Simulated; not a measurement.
# Relaxing FeAs3

The calculation used an electronic-structure code, DFT PBE, scalar-relativistic, plane waves, PAW. Cutoff 420 eV, Γ-centred k mesh, Gaussian smearing, collinear spin, first started from parallel moments.

The start puts FeAs3 on the A15 structure type (Pm-3n, No. 223), with Fe in place of Si, As in place of Cr, at a guessed volume.

```xyz
8
Lattice="5.3356 0.0000 0.0000 0.0000 5.3356 0.0000 0.0000 0.0000 5.3356" Properties=species:S:1:pos:R:3 pbc="T T T"
Fe    0.0000    0.0000    0.0000
Fe    2.6678    2.6678    2.6678
As    0.0000    2.6678    1.3339
As    0.0000    2.6678    4.0017
As    1.3339    0.0000    2.6678
As    4.0017    0.0000    2.6678
As    2.6678    4.0017    0.0000
As    2.6678    1.3339    0.0000
```

Steps on the 4×4×4 mesh (8 atoms). 5 of 5 steps are shown, and the free energy counts from the last. Trial steps that were taken back and renewals of the plane-wave basis can be among the rows.

```
step  ΔF (meV/atom) V (Å³/atom) P (GPa)
   1           47.6        18.99    -7.23
   2            7.9        16.34     3.98
   3           -0.1        17.19    -0.64
   4           -0.4        17.07    -0.05
   5            0.0        17.07    -0.04
```

A final relaxation ran on a 8×8×8 mesh. The relaxed crystal, Pm-3n (No. 223):

```cif
data_structure
_symmetry_space_group_name_H-M 'Pm-3n'
_symmetry_Int_Tables_number 223
_cell_length_a 5.1438
_cell_length_b 5.1438
_cell_length_c 5.1438
_cell_angle_alpha 90.000
_cell_angle_beta 90.000
_cell_angle_gamma 90.000
_cell_volume 136.10
loop_
_atom_site_label
_atom_site_type_symbol
_atom_site_symmetry_multiplicity
_atom_site_Wyckoff_symbol
_atom_site_fract_x
_atom_site_fract_y
_atom_site_fract_z
_atom_site_occupancy
Fe1 Fe 2 a 0.00000 0.00000 0.00000 1
As1 As 6 c 0.00000 0.50000 0.25000 1
```

```yaml
Volume_per_atom: 17.01 Å³
Density: 6.85 g/cm³
Energy_over_the_elements: 0.48 eV/atom
Gap_on_the_8×8×8_mesh: 0 eV (a metal)
Net_moment_per_atom: 0.52 μB
Largest_site_moment: 2.46 μB
```

The zero of energy is the elements' standard structures at the same level; no fitted shifts are applied.

The final run used a 8×8×8 mesh on its 8-atom cell and 0.10 eV smearing. The k mesh leaves about 4 meV/atom of noise in metals.

A structure relaxed within its symmetry needn't be a true minimum.

Cost: 3 runs of about 7.8 core-minutes in all, on Arm Neoverse V1 (shared hosts).